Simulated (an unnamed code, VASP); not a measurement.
## HfB4: VASP beside the unnamed code

```xyz
5
Lattice="3.0926 0.0000 0.0000 -1.5463 2.6783 0.0000 0.0000 0.0000 5.0455" Properties=species:S:1:pos:R:3 pbc="T T T"
Hf    0.0000    0.0000    0.0000
B     0.0000    0.0000    1.8971
B     0.0000    0.0000    3.1484
B     0.0000    1.7855    0.0000
B     1.5463    0.8928    0.0000
```

Alike in both runs: task relaxation of cell and atoms; functional PBE; k mesh 6 × 6 × 4; occupations gaussian, width 0.1 eV; no spin polarisation.

|  | VASP | unnamed code |
| --- | --- | --- |
| version | VASP 6.6.1 | unnamed code |
| potentials or method | VASP PAW PBE potentials, release 64 (Hf_pv, B) | scalar-relativistic, plane waves, PAW |
| plane-wave cutoff (eV) | 600 | 420 |
| valence electrons in the cell | 22 | 38 |

VASP gave:

* gap on the k mesh at the Fermi level, each at its own relaxed structure (eV): none
* relaxed volume (Å³/atom): 17.31
* relaxed cell length with the largest relative difference (Å): 6.261
* energy change over the relaxation (meV/atom): -3203

Problem. Estimate the unnamed code's values.

Solution. gap on the k mesh at the Fermi level, each at its own relaxed structure (eV): none; relaxed volume (Å³/atom): 17.27; relaxed cell length with the largest relative difference (Å): 6.249; energy change over the relaxation (meV/atom): -3101.

A gap of «none» marks a metal or a gap that the smearing closes. The two sets of potentials don't hold the same shells in valence.

Caveats: the k mesh is coarse (spacing up to 0.39 Å⁻¹), so the values aren't converged; the volume moved by over 15 % (VASP). Spin-orbit coupling is left out, which matters for the levels of Hf.

Time and hardware:

- unnamed code: 25 s of wall time on 1 thread of an Intel Xeon Platinum 8488C (Sapphire Rapids), started by `dft run input.yaml --threads 1 --pin off --max-ram 2048MiB --backend cpu --events-out ev --progress --plain --runs-dir out`.

Each run was timed once on a host shared with other jobs, which can slow it. The unnamed code's time covers its whole relaxation, of 13 steps. The unnamed code was a development build.
